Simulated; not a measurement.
## Structure search: one TbBe2H2 candidate

The calculation used DFT PBE, scalar-relativistic, plane waves, PAW, and for the lanthanide a 4f-in-core norm-conserving potential. Cutoff 690 eV, Gaussian smearing, Γ-centred meshes. Cell and atoms relax first on a coarse mesh and then on a finer one. In between, the cell is made exact in the group found at 0.06 Å. In metals the finer mesh still leaves noise of several meV/atom or more. The steps can't lower the symmetry of their start. No spin polarisation.

The guess for TbBe2H2 was made by a generator: random cell by space group and Wyckoff sites (P6/mmm, No. 191). Lengths were set from tabulated atomic sizes, so they are only a guess.

```
Tb Be H
1.0
     2.68818    0.00000    0.00000
    -1.34409    2.32803    0.00000
     0.00000    0.00000    5.32706
Tb Be H
1 2 2
Direct
  0.00000 0.00000 0.50000
  0.33333 0.66667 0.00000
  0.66667 0.33333 0.00000
  0.00000 0.00000 0.27987
  0.00000 0.00000 0.72013
```

Energies over the elements count from the elements' standard structures at the same level (H₂ as a molecule), with no fitted energy shifts.

Question: What does it relax into?

Answer: The symmetry stays P6/mmm (No. 191). The volume per atom grows by 76.7 %, from 6.7 to 11.8 Å³. The shortest distance goes from 1.17 Å (Tb–H) to 0.86 Å (H–H). The ratio c/a of the conventional cell changes by a factor of 0.66. The energy falls by about 3.7 eV/atom (the start's value is from the coarse mesh). The end is written in a standard setting, so origin, axes and order of atoms can differ from the start's. Conventional cell: a = 3.729 Å, c = 4.891 Å. Around Tb lie 2 H at 2.02 Å; Be is surrounded by 3 Be at 2.15 Å and 6 H at 2.20 Å; around H lie 1 H at 0.86 Å, 1 Tb at 2.02 Å and 6 Be at 2.20 Å.

```xyz
5
Lattice="3.7293 0.0000 0.0000 -1.8647 3.2297 0.0000 0.0000 0.0000 4.8914" Properties=species:S:1:pos:R:3 pbc="T T T"
Tb    0.0000    0.0000    2.4457
Be    0.0000    2.1531    0.0000
Be    1.8647    1.0766    0.0000
H     0.0000    0.0000    0.4295
H     0.0000    0.0000    4.4619
```

Question: How does it come out in energy, and is it a metal?

Answer:

* Energy over the elements: +0.62 eV/atom
* Gap on the 12×12×8 mesh of the 5-atom cell: 0 eV (a metal)

It can't be a ground state, since the elements alone are lower.

The last run used Gaussian smearing of 0.10 eV. With hydrogen, zero-point motion can shift formation energies by some tens of meV/atom. Symmetry constrained the relaxation, so the result can be a saddle point. In all, the 3 runs took 3.2 min on 1 thread of Intel(R) Xeon(R) Processor @ 2.50GHz (Skylake/Cascade Lake), with other jobs on the host. Another cell of TbBe2H2 relaxed alike, in P-3m1, lies 0.84 eV/atom lower, so this cell isn't the stable form at this level.

The lanthanide is trivalent by construction, without f bands, f moments or other valences. The reference runs of the other elements, and any phases without the lanthanide, used 420 eV, which shifts energies against them by under 10 meV/atom. The lanthanide's reference is the lowest of its hcp, dhcp and fcc cells.
